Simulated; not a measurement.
Level of theory: DFT PBE, scalar-relativistic, plane waves, PAW. Settings: cutoff 420 eV, Γ-centred meshes spaced at most about 0.3 Å⁻¹, and about 0.25 Å⁻¹ or finer for metals (2π included), Gaussian smearing. No spin polarisation.

Formation energies are uncorrected and refer to the elements' standard structures at the same level.

All energies are static (0 K, no zero-point motion). The comparison covers the computed candidates alone. No dispersion correction is applied, so the spacing and binding between layers, chains or molecules are poorly described. An odd number of electrons in the primitive cell allows no gap without spin; a larger cell or a magnetic state could open one. The cell is a metal run without spin; a magnetic state may lie lower. The reference form of Se is held partly by dispersion forces, which this level lacks.

A search for NbPdSe4 gave 5 distinct relaxed structures. Coordination counts Se atoms around Nb and Pd (those within 1.25 times the shortest such distance or 1.15 times the sum of covalent radii; the shortest distance is added where it is long for a bond). Cells relaxed within their symmetry can be saddle points.

Task: Which structure of NbPdSe4 came out lowest?

Result: The one with Nb and Pd ordered on cadmium iodide sites, space group P-3m1 (No. 164), reached from: ZrTaTe4 type (P-3m1). It has a = 3.607 Å, c = 13.235 Å, 24.9 Å³/atom, no gap on the mesh. Nb has 6 Se at 2.64 Å; Pd is surrounded by 6 Se at 2.50 Å; Se on its first site is surrounded by 3 Pd at 2.50 Å; Se on its second site has 3 Nb at 2.64 Å. Its energy over the elements is −0.53 eV/atom. Whether it is stable depends on the other phases of the system, which aren't compared here. An observed structure of this formula, if there is one, may be missing.

```xyz
6
Lattice="3.6074 0.0000 0.0000 -1.8037 3.1241 0.0000 0.0000 0.0000 13.2348" Properties=species:S:1:pos:R:3 pbc="T T T"
Nb    0.0000    0.0000    6.6174
Pd    0.0000    0.0000    0.0000
Se    0.0000    2.0827   11.8475
Se    0.0000    2.0827    5.0009
Se    1.8037    1.0414    8.2338
Se    1.8037    1.0414    1.3872
```

Task: How much higher is the F-43m structure with 19.7 Å³/atom and coordination Nb 12, Pd 12 from 3.2 Å (reached from: TbCdNi4 type (F-43m))?

Result: 1.37 eV/atom. It has no gap on its mesh.

Task: How much higher is the P6/mmm structure with 19.2 Å³/atom and coordination Nb 12, Pd 12 from 3.2 Å (reached from: TiB4Mo type (P6/mmm))?

Result: 0.89 eV/atom. It has no gap on its mesh. It holds Se–Se nets (shortest 2.63 Å).

Some structure types and database cells were kept out of the candidates from the start, so a known form may be missing.
